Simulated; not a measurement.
All numbers below come from DFT PBE, scalar-relativistic, plane waves, PAW, and for the lanthanide a 4f-in-core norm-conserving potential. All cells share a 660 eV cutoff and Γ-centred k meshes spaced at most about 0.3 Å⁻¹ (about 0.25 or finer for metals, 2π included). No spin polarisation.

These are static total energies at zero pressure.

Compare these two cells of Pr₄O, each relaxed at this level.

A.

```yaml
crystal:
  lattice:
    - [6.55027, 0.00000, 0.00000]
    - [0.00000, 6.55027, 0.00000]
    - [0.00000, 0.00000, 3.27547]
  atoms:
    - { symbol: Pr, position: [0.74276, 0.74276, 0.50000] }
    - { symbol: Pr, position: [0.25724, 0.25724, 0.50000] }
    - { symbol: Pr, position: [0.25724, 0.74276, 0.50000] }
    - { symbol: Pr, position: [0.74276, 0.25724, 0.50000] }
    - { symbol: O, position: [0.50000, 0.50000, 0.00000] }
```

B.

```yaml
crystal:
  lattice:
    - [5.17683, 0.00000, 0.00000]
    - [0.00000, 5.17683, 0.00000]
    - [0.00000, 0.00000, 5.17683]
  atoms:
    - { symbol: Pr, position: [0.00000, 0.50000, 0.50000] }
    - { symbol: Pr, position: [0.50000, 0.50000, 0.00000] }
    - { symbol: Pr, position: [0.50000, 0.00000, 0.50000] }
    - { symbol: Pr, position: [0.00000, 0.00000, 0.00000] }
    - { symbol: O, position: [0.50000, 0.50000, 0.50000] }
```

Question: Which form is favoured at zero pressure, and by what margin per atom?

Answer: B is lower, by 0.68 eV/atom. A has space group P4/mmm (No. 123), 28.1 Å³/atom and no gap on its mesh; B has space group Pm-3m (No. 221), 27.7 Å³/atom and no gap. Counting Pr atoms around O (those within 1.25 times the shortest such distance or 1.15 times the sum of covalent radii, 1.27 where that leaves under three), A has O 8 and B has O 6. In A, around Pr lie 2 O at 2.78 Å and 6 Pr at 3.18–3.37 Å; O has 8 Pr at 2.78 Å and 2 O at 3.28 Å. In B, around Pr on a site of symmetry 4/mmm lie 2 O at 2.59 Å and 12 Pr at 3.66 Å; Pr on a site of symmetry m-3m has 12 Pr at 3.66 Å; around O lie 6 Pr at 2.59 Å. Both come from invented guesses. Shaken at random and relaxed again, B came back. Checks on B: no imaginary mode at Γ (other wave vectors untested).

Cells without such a test can be saddle points.

The lanthanide is trivalent by construction, without f bands, f moments or other valences.
